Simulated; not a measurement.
## TePd: band structure with LDA+U

The system is TePd.

```
Pd Te
1.0
     0.00000    3.31060    3.31060
     3.31060    0.00000    3.31060
     3.31060    3.31060    0.00000
Pd Te
1 1
Direct
  0.00000 0.00000 0.00000
  0.25000 0.25000 0.25000
```

Measurements of this composition are mostly on another form, of space group No. 194.

- Program: an electronic-structure code
- Task: band structure
- Functional: LDA
- Potentials or basis: built-in PAW
- Cutoff: 420 eV (not typed: the program's choice for these potentials)
- k mesh: 7 × 7 × 7
- Occupations: fermi-dirac, width 0.05 eV
- Spin: no spin polarisation
- Hubbard terms: Pd d U = 3 eV
- Path: [["G", "X", "W", "K", "G", "L", "U", "W", "L", "K"], ["U", "X"]]
- Points for each segment of the path: 14
- Hubbard projectors: ortho-atomic (the default)
- Double counting: fll (the default)

```json
{
  "Pressure": "-12.5 GPa",
  "Band gap on the k mesh": "none (metal or under the smearing width)"
}
```

Levels at the corners of the path, in eV from the Fermi level:
| point | band 14 | band 15 | band 16 | band 17 | band 18 | band 19 | band 20 | band 21 | band 22 | band 23 |
| --- | --- | --- | --- | --- | --- | --- | --- | --- | --- | --- |
| Γ | -2.44 | -2.44 | 1.38 | 1.38 | 1.38 | 2.14 | 6.24 | 6.24 | 6.24 | 8.97 |
| X | -2.32 | -2.14 | -1.71 | -0.70 | -0.70 | 4.18 | 4.59 | 9.02 | 10.20 | 10.20 |
| W | -2.41 | -2.04 | -1.82 | -1.18 | -0.54 | 5.69 | 5.87 | 6.88 | 7.42 | 10.60 |
| K | -2.37 | -2.27 | -1.89 | -1.01 | -0.28 | 4.59 | 5.76 | 8.12 | 8.60 | 8.90 |
| Γ | -2.44 | -2.44 | 1.38 | 1.38 | 1.38 | 2.14 | 6.24 | 6.24 | 6.24 | 8.97 |
| L | -2.36 | -2.36 | -2.05 | 0.52 | 0.52 | 3.45 | 6.79 | 6.79 | 7.74 | 9.33 |
| U | -2.37 | -2.27 | -1.89 | -1.01 | -0.28 | 4.59 | 5.76 | 8.12 | 8.60 | 8.90 |
| W | -2.41 | -2.04 | -1.82 | -1.18 | -0.54 | 5.69 | 5.87 | 6.88 | 7.42 | 10.60 |
| L | -2.36 | -2.36 | -2.05 | 0.52 | 0.52 | 3.45 | 6.79 | 6.79 | 7.74 | 9.33 |
| K | -2.37 | -2.27 | -1.89 | -1.01 | -0.28 | 4.59 | 5.76 | 8.12 | 8.60 | 8.90 |
| U | -2.37 | -2.27 | -1.89 | -1.01 | -0.28 | 4.59 | 5.76 | 8.12 | 8.60 | 8.90 |
| X | -2.32 | -2.14 | -1.71 | -0.70 | -0.70 | 4.18 | 4.59 | 9.02 | 10.20 | 10.20 |

Eigenvalues of the final occupation matrices:
```
  site  spin  trace               eigenvalues
site 1     1   4.70  0.91 0.91 0.91 0.98 0.98
```

It took 8.3 s on 2 threads of Arm Neoverse V1 (shared host), peak memory 0.43 GiB.

Caveat: spin-orbit coupling is left out, which moves the levels of the heavy elements; U without spin polarisation on a metal has little footing; the PAW data sets come from PBE, with cores solved anew for the run's functional, which leaves a small shift of forces and pressure; the U is typed as a test and isn't derived for this compound.
